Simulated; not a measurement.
# Hf3ZrSe8: relaxed-ion elastic tensor

Method: DFT PBE, scalar-relativistic, plane waves, PAW. Plane waves to 420 eV; Γ-centred k mesh 6×6×6; fixed occupations. No spin polarisation.

Equilibrium structure at this level:
```
CELL_PARAMETERS angstrom
6.54534 0.00000 -0.00171
0.00000 7.55854 0.00000
-0.00252 0.00000 7.01203
ATOMIC_POSITIONS crystal
Zr 0.50000 0.00000 0.00000
Hf 0.00000 0.74984 0.00000
Hf 0.50000 0.50000 0.00000
Hf 0.00000 0.25016 0.00000
Se 0.66789 0.74838 0.22516
Se 0.16713 0.50000 0.22456
Se 0.66789 0.25162 0.22516
Se 0.16436 0.00000 0.22517
Se 0.83564 0.00000 0.77483
Se 0.33211 0.74838 0.77484
Se 0.83287 0.50000 0.77544
Se 0.33211 0.25162 0.77484
```

The structure comes from a generated guess, relaxed at this level; another structure or a mixture of phases may lie lower. Spin–orbit coupling is left out, which matters for heavy elements. No dispersion correction is applied, so modes and constants that involve weak contacts between layers, chains or molecules come out too soft.

Question: Give the relaxed-ion elastic constants (GPa, Voigt order xx yy zz yz xz xy, on the Cartesian axes of the cell above).

Answer:
C11 = 95.6, C12 = 18.8, C13 = 0.3, C15 = -0.1, C22 = 95.8, C23 = 0.3, C25 = 0.1, C33 = 2.6, C44 = 0.8, C46 = 0.1, C55 = 0.8, C66 = 38.4 GPa; the others vanish.

Question: Is the crystal stable against homogeneous strain?

Answer: Yes: the least eigenvalue of the tensor is 0.8 GPa.

Question: And the moduli of a polycrystal (Hill averages)?

Answer: B = 14 GPa, G = 11 GPa, E = 26 GPa, ν = 0.20.

Time and hardware: the PBE elastic-constant run behind this (12 atoms in its input) took 43 min of wall time on 4 threads of Intel Xeon 6975P-C (Granite Rapids), with a peak memory of 4.7 GiB. Launch command: `dft run input.yaml --threads 4 --pin off --max-ram 8192MiB --backend cpu --events-out ev --progress --plain --runs-dir out`. The host was shared with other jobs. The program was a development build.
